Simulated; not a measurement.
# ZrO2 under strain — ⁹¹Zr nuclear quadrupole resonance

Cell: a diffraction structure from the COD, relaxed with PBE at fixed cell and then changed (z compressed by 1 %, ions relaxed).

```
CELL_PARAMETERS angstrom
5.14204 0.00000 0.00000
0.00000 5.20869 0.00000
-0.84644 0.00000 5.18957
ATOMIC_POSITIONS crystal
Zr 0.27679 0.04139 0.20945
Zr 0.72321 0.54139 0.29055
Zr 0.72321 0.95861 0.79055
Zr 0.27679 0.45861 0.70945
O 0.07563 0.34737 0.33121
O 0.92437 0.84737 0.16879
O 0.92437 0.65263 0.66879
O 0.07563 0.15263 0.83121
O 0.44729 0.75855 0.48199
O 0.55271 0.25855 0.01801
O 0.55271 0.24145 0.51801
O 0.44729 0.74145 0.98199
```

Sites (sets of like atoms) are named by element and the number of their first atom in this list.

Method: Kohn–Sham DFT, PBE, plane waves and PAW, scalar-relativistic, 420 eV cutoff, Γ-centred 6×6×6 k-points, Fermi–Dirac smearing 0.02 eV.

⁹¹Zr: I = 5/2, Q = -176.0 mb (year-2017 value). Static lattice, zero field.

Problem. Predict the zero-field ⁹¹Zr lines of each site.

Solution. For I = 5/2 and η = 0 the lines are 3|C_Q|/20 and twice that; η pulls their ratio below 2.

| site | atoms | V_zz (10²¹ V/m²) | C_Q (MHz) | η | line frequencies (MHz) |
| --- | --- | --- | --- | --- | --- |
| Zr | 1, 2, 3, 4 | 6.15 | -26.2 | 0.10 | 3.97, 7.83 |

Without spin–orbit coupling (the program notes it for Zr) the gradients can shift by some per cent, and by up to a factor of two, as the program warns. At this changed cell the PBE pressure is 6 GPa.

Cost: the run behind this (12 atoms in its input) took 35 s of wall time on 4 threads of Arm Neoverse V2, with a peak memory of 0.92 GiB. Launch command: `dft run input.yaml --threads 4 --pin off --max-ram 8192MiB --backend cpu --events-out ev --progress --plain --runs-dir out`. The host was shared, and the program was a development build.
